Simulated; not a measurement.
# K2SnH2Cl4O: 17O NMR of the central transition

Cell: a measured structure from the Crystallography Open Database (COD) whose atoms were relaxed with PBE, the cell held.

Space group Pnma (No. 62); a = 11.9233, b = 9.0768, c = 8.1737 Å.

| site | Wyckoff | site symmetry | x | y | z |
| --- | --- | --- | --- | --- | --- |
| K | 8d | 1 | 0.8179 | 0.4824 | 0.3726 |
| Sn | 4c | .m. | 0.0104 | 0.7500 | 0.9867 |
| H13 | 4c | .m. | 0.0468 | 0.2500 | 0.4247 |
| H17 | 4c | .m. | 0.9610 | 0.2500 | 0.5682 |
| Cl21 | 4c | .m. | 0.8048 | 0.7500 | 0.1069 |
| Cl25 | 8d | 1 | 0.0581 | 0.5494 | 0.2069 |
| Cl33 | 4c | .m. | 0.7372 | 0.2500 | 0.1022 |
| O | 4c | .m. | 0.9659 | 0.2500 | 0.4488 |

One atom of each set is listed.

Method: Kohn–Sham DFT, r2SCAN, plane waves and PAW, scalar-relativistic, 500 eV cutoff, Γ-centred 2×3×3 k-points, Fermi–Dirac smearing 0.02 eV.

17O has I = 5/2 and Q = -25.58 mb (Pyykkö 2018); at 9.4 T its Larmor frequency is ν₀ = 54.3 MHz. Only the quadrupole interaction is simulated: positions count from each site's isotropic chemical shift, and shift anisotropy, dipolar and J coupling are left out.

Simulated pattern of one O site (static powder, Gaussian broadening 5 kHz):

(offset (kHz), height): (-62.63, 1), (-58.44, 14), (-54.24, 33), (-50.05, 37), (-45.85, 38), (-41.66, 40), (-37.46, 43), (-33.27, 46), (-29.07, 49), (-24.88, 53), (-20.68, 59), (-16.49, 67), (-12.29, 81), (-8.10, 100), (-3.90, 94), (0.29, 91), (4.49, 98), (8.68, 84), (12.88, 48), (17.07, 37), (21.26, 34), (25.46, 29), (29.65, 12), (33.85, 1)

Q: Which |C_Q| and η does the pattern imply?

A: The pattern spans 86.8 kHz before broadening and its centre of gravity is at -11.7 kHz, which fixes P_Q; the places of the horns and steps fix η. That gives P_Q = 10.3 MHz, |C_Q| = 9.43 MHz and η = 0.76. The sign of C_Q can't be read from the pattern.

The largest force is 0.5 eV/Å, so the atoms aren't at the calculated equilibrium and relaxing them would move these values.

Time and hardware: the run behind this (40 atoms in its input) took 6 min of wall time on one thread of Arm Neoverse V1. The command was `dft run input.yaml --threads 1 --pin off --max-ram 3072MiB --backend cpu --events-out ev --progress --plain --runs-dir out`. The host was shared with other jobs. The program was a development build.
